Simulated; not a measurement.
# 4 guesses for Si3F and where they end

Theory: DFT PBE, scalar-relativistic, plane waves, PAW. Settings: cutoff 420 eV, Γ-centred meshes spaced at most about 0.3 Å⁻¹, and about 0.25 Å⁻¹ or finer for metals (2π included), Gaussian smearing. No spin polarisation in the final relaxations.

Each guess was relaxed in cell and atoms at zero pressure, within the symmetry of its start. All energies are static (0 K, no zero-point motion). Coordination counts Si atoms around F (those within 1.25 times the shortest such distance or 1.15 times the sum of covalent radii, 1.27 where that leaves under three; a plus sign parts nearer from farther groups; the shortest distance is added where it exceeds 1.18 times the sum of covalent radii).

```csv
guess,made from,start group,V start (Å³/atom),end group,V end (Å³/atom),coordination at the end,gap on mesh (eV),E over the lowest end (meV/atom)
1,PrPd3 type,Pm-3m,13.6,Pm-3m,14.1,F 12 from 2.7 Å,0,313
2,random cell,Im-3m,16.4,?,?,?,?,?
3,random cell,Fm-3m,15.1,Fm-3m (BiF3 (D0_3)),13.4,F 8+6 from 2.6 Å,0,0
4,Fe3Pt type,P4/mmm,15.0,P4/mmm,14.0,F 8+4 from 2.7 Å,0,176
```

Guess 2 as it starts:

```cif
data_structure
_symmetry_space_group_name_H-M 'P 1'
_symmetry_Int_Tables_number 1
_cell_length_a 4.4027
_cell_length_b 4.4027
_cell_length_c 4.4027
_cell_angle_alpha 109.471
_cell_angle_beta 109.471
_cell_angle_gamma 109.471
_cell_volume 65.70
loop_
_atom_site_label
_atom_site_type_symbol
_atom_site_fract_x
_atom_site_fract_y
_atom_site_fract_z
_atom_site_occupancy
Si1 Si 0.00000 0.50000 0.50000 1
Si2 Si 0.50000 0.00000 0.50000 1
Si3 Si 0.50000 0.50000 0.00000 1
F1 F 0.00000 0.00000 0.00000 1
```

Q: Fill in the missing row: what does this guess relax into, and where does it rank?

A: It ends in space group Im-3m (No. 229), with a = 4.926 Å, 14.9 Å³/atom and no gap. It lies 50 meV/atom over the lowest end, above guess 3 and below guess 4. Counting Si atoms around F, this end has F 6 from 2.5 Å and the lowest (guess 3) has F 8+6 from 2.6 Å. This end holds Si–Si bonds in all directions (shortest 2.46 Å); in the lowest (guess 3) the shortest Si–Si distance is 2.59 Å, near bonding range too.

```cif
data_structure
_symmetry_space_group_name_H-M 'Im-3m'
_symmetry_Int_Tables_number 229
_cell_length_a 4.9263
_cell_length_b 4.9263
_cell_length_c 4.9263
_cell_angle_alpha 90.000
_cell_angle_beta 90.000
_cell_angle_gamma 90.000
_cell_volume 119.56
loop_
_atom_site_label
_atom_site_type_symbol
_atom_site_symmetry_multiplicity
_atom_site_Wyckoff_symbol
_atom_site_fract_x
_atom_site_fract_y
_atom_site_fract_z
_atom_site_occupancy
Si1 Si 6 b 0.50000 0.00000 0.00000 1
F1 F 2 a 0.00000 0.00000 0.00000 1
```

The zero of energy is the elements' standard structures at the same level (F₂ as a molecule); no fitted shifts are applied.

Q: Is the lowest end bound against the elements?

A: Yes: its formation energy is −0.18 eV/atom. A negative formation energy is needed for stability but isn't enough: competing phases decide.

In Fm-3m, Im-3m, P4/mmm, Pm-3m an odd number of electrons in the primitive cell allows no gap without spin; a larger cell or a magnetic state could open one. Cells relaxed within their symmetry can be saddle points. A lower structure may well exist outside this small set. Some types were kept out of the candidates beforehand, so the set may lack a known form.

The BiF3-type end is the lowest of the four, but none of them contains a normal Si–F bond. Fluorine usually binds to one silicon, at a far shorter distance than the 2.5 to 2.7 Å found here. In these small cubic and tetragonal cells it sits at a symmetric site among many silicon atoms and cannot move towards one of them, so the ranking compares frustrated packings rather than plausible subfluorides.

Neither density nor Si–F distance alone explains the order. The Im-3m end is the least dense and has the shortest Si–F contacts, yet comes second. Its silicon has four silicon neighbours in a square instead of a tetrahedron, which probably offsets part of the gain from shorter Si–Si bonds.

The negative formation energy mostly reflects how readily fluorine takes electrons from silicon and how weak the F–F bond is. It doesn't make Si3F a likely compound: SiF4 is so strongly bound that decomposition into silicon and SiF4 should be heavily favoured.

Time and hardware: 4 of the runs behind this (PBE cell relaxation; inputs of 4 atoms) took 18 to 31 s of wall time each, on one thread of Arm Neoverse V1. Launch command: `dft run input.yaml --threads 1 --pin off --max-ram 2560MiB --backend cpu --events-out ev --progress --plain --runs-dir out`. The hosts were shared with other jobs. The program was a development build.
